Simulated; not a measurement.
Structure: InGaP2 as one 4-atom ordering (P-4m2) on the zincblende lattice, at its r2SCAN minimum. Ga has 4 P at 2.39 Å; P has 2 Ga at 2.39 Å and 2 In at 2.53 Å; In has 4 P at 2.53 Å.

Space group P-4m2 (No. 115). a = 4.004 Å, b = 4.004 Å, c = 5.713 Å, α = 90.00°, β = 90.00°, γ = 90.00°

| atom | site | symmetry | x | y | z |
| --- | --- | --- | --- | --- | --- |
| Ga | 1a | -4m2 | 0.0000 | 0.0000 | 0.0000 |
| P | 2g | 2mm. | 0.0000 | 0.5000 | 0.2286 |
| In | 1c | -4m2 | 0.5000 | 0.5000 | 0.5000 |

The questions ask for values computed with a plane-wave code on this geometry. These are computed values for a non-magnetic cell that may be hypothetical; none is a measurement.

Q: What gap does PBE give, and where are the band edges?

A: PBE gives a direct gap of 0.92 eV at Γ.

Q: How does the gap change from PBE to PBE+SOC (6×6×4)?

A: With PBE+SOC the gap is 0.89 eV and direct, at Γ. The gap differs by -0.03 eV from PBE's.

Q: How does the gap change from PBE to r2SCAN (6×6×4)?

A: With r2SCAN the gap is 1.36 eV and direct, at Γ. The gap differs by +0.44 eV from PBE's.

Q: Estimate the gap with HSE06 on 4×4×4.

A: HSE06 gives a direct gap of 1.78 eV at Γ. The gap differs by +0.86 eV from PBE's.

Q: Estimate the gap with PBE0 on 4×4×4.

A: The PBE0 gap is direct at Γ: 2.42 eV. The gap differs by +1.50 eV from PBE's.

Q: Roughly how does the cost of the PBE0 run (4×4×4) compare with r2SCAN's (6×6×4)?

A: About 8 times as much (2.7 core-minutes against 21 core-seconds, on 2 threads of Arm Neoverse V1, on a shared host).

Q: How strongly does the crystal screen a field with clamped ions (r2SCAN)?

A: The electronic dielectric tensor ε∞ is 9.63 along x and y, 9.72 along z. Born charges, averaged over directions: Ga +2.33, P -2.39, In +2.46 e.

Q: How do the levels compare, in gap and in cost?

A: r2SCAN covers 51 % of the step from PBE to HSE06, while HSE06 needs about 8 times r2SCAN's cost (on a coarser mesh). For gaps to 0.1 eV, spin-orbit coupling (up to 0.03 eV here) can be left out. Among these functionals the gap stays direct.

Only the levels marked +SOC include spin-orbit coupling.

The meshes of the hybrids are coarse, so their gaps aren't converged to the digits shown.
